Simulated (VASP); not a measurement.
# Na2S (strained antifluorite): one PBE single-point calculation in two programs

```
S Na
1.0
     0.00000    3.32054    3.32054
     3.32054    0.00000    3.32054
     3.32054    3.32054    0.00000
S Na
1 2
Direct
  0.00000 0.00000 0.00000
  0.25000 0.25000 0.25000
  0.75000 0.75000 0.75000
```

Each program uses its own PAW datasets. VASP's cell holds 20 valence electrons and the unnamed code's 24. The unnamed code's stress includes a Pulay correction; VASP's doesn't.

Cutoffs: 520 eV in VASP, 420 eV in the unnamed code. k meshes: 8×8×8 and 8×8×8.

|  | VASP | unnamed code |
| --- | --- | --- |
| gap between bands v and c | 2.34 eV | 2.34 eV |
| least direct gap | 2.34 eV | 2.34 eV |
| pressure | -0.9 GPa | -0.9 GPa |

Band v is the last that the valence electrons fill when counted band by band, and c is the next. Levels in eV from the top of v, the unnamed code:

| point | v−1 | v | c | c+1 |
| --- | --- | --- | --- | --- |
| Γ | 0.00 | 0.00 | 2.34 | 7.57 |
| X | -0.44 | -0.44 | 3.82 | 5.86 |
| K | -0.89 | -0.34 | 4.50 | 6.22 |
| L | -0.13 | -0.13 | 4.60 | 6.26 |
| W | -0.97 | -0.55 | 4.76 | 6.98 |

VASP:

```tsv
point	v−1	v	c	c+1
Γ	0.00	0.00	2.34	7.59
X	-0.44	-0.44	3.82	5.86
K	-0.88	-0.34	4.50	6.22
L	-0.13	-0.13	4.60	6.26
W	-0.97	-0.55	4.76	6.99
```

Run time: the PBE single point behind this (3 atoms in its input) took 38 s (wall time) on one MPI rank of Intel Xeon Platinum 8488C. Command: `mpirun -np 1 vasp_std`. The host was shared with other jobs, which can slow a run.
